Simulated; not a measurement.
Level of theory: DFT PBE, scalar-relativistic, plane waves, PAW. Cutoff 420 eV, Γ-centred meshes of about 0.25 Å⁻¹ or finer for metals and 0.3 Å⁻¹ for insulators (2π included), Gaussian smearing. No spin polarisation.

Relaxed structures of GaSb₅P, with energies over the first row. Coordination counts P or Sb atoms around Ga (for each partner element, those within 1.25 times its shortest distance or 1.15 times the sum of covalent radii, where it is the nearest in units of that sum or under 1.3).

```csv
#,form,sites,V (Å³/atom),coordination,ΔE (meV/atom)
1,P-3m1,"Ga 2d; Sb 2d, 2d, 2d, 2c, 2d; P 2c",28.1,Ga 4,0
2,Amm2,"Ga 2b; Sb 8f, 2b; P 2a",27.9,Ga 6,151
```

A further structure, relaxed alike:

```cif
data_structure
_symmetry_space_group_name_H-M 'P-3m1'
_symmetry_Int_Tables_number 164
_cell_length_a 4.2384
_cell_length_b 4.2384
_cell_length_c 26.3452
_cell_angle_alpha 90.000
_cell_angle_beta 90.000
_cell_angle_gamma 120.000
_cell_volume 409.87
loop_
_atom_site_label
_atom_site_type_symbol
_atom_site_symmetry_multiplicity
_atom_site_Wyckoff_symbol
_atom_site_fract_x
_atom_site_fract_y
_atom_site_fract_z
_atom_site_occupancy
Ga1 Ga 2 d 0.33333 0.66667 0.03909 1
Sb1 Sb 2 c 0.00000 0.00000 0.83819 1
Sb2 Sb 2 d 0.66667 0.33333 0.77818 1
Sb3 Sb 2 d 0.33333 0.66667 0.68350 1
Sb4 Sb 2 c 0.00000 0.00000 0.62361 1
Sb5 Sb 2 d 0.33333 0.66667 0.47002 1
P1 P 2 d 0.66667 0.33333 0.05693 1
```

Q: Where does it fall in the ranking, and at what energy?

A: It is the lowest, 81 meV/atom below row 1, with space group P-3m1 (No. 164) and 29.3 Å³/atom. Counting P or Sb atoms around Ga, this cell and row 1 both have Ga 4. This cell and row 1 both hold Sb–Sb nets. Ga is surrounded by 4 P at 2.49–2.53 Å and 3 Ga at 3.20 Å; Sb on its first site has 3 Sb at 2.91 Å; around Sb on its second site lie 3 Sb at 2.91 Å and 3 Sb at 3.49 Å; P has 4 Ga at 2.49–2.53 Å; 3 more sites not described.

No dispersion correction is applied, so the spacing and binding between layers, chains or molecules are poorly described (P-3m1 at 29.3 Å³/atom, P-3m1 at 28.1 Å³/atom), and this can change margins and order among such cells. These runs have no spin–orbit coupling, which can matter for Sb. Cells relaxed within their symmetry can be saddle points. Some structure types and database cells were kept out of the candidates from the start, so a known form may be missing.

Cost: 3 of the runs behind this (PBE cell relaxation; inputs of 7 to 14 atoms) took 6.2 to 20 min of wall time each, on one thread of Arm Neoverse V2. Launch command: `dft run input.yaml --threads 1 --pin off --max-ram 2560MiB --backend cpu --events-out ev --progress --plain --runs-dir out`. The hosts were shared, so the times are rough. The program was a development build.
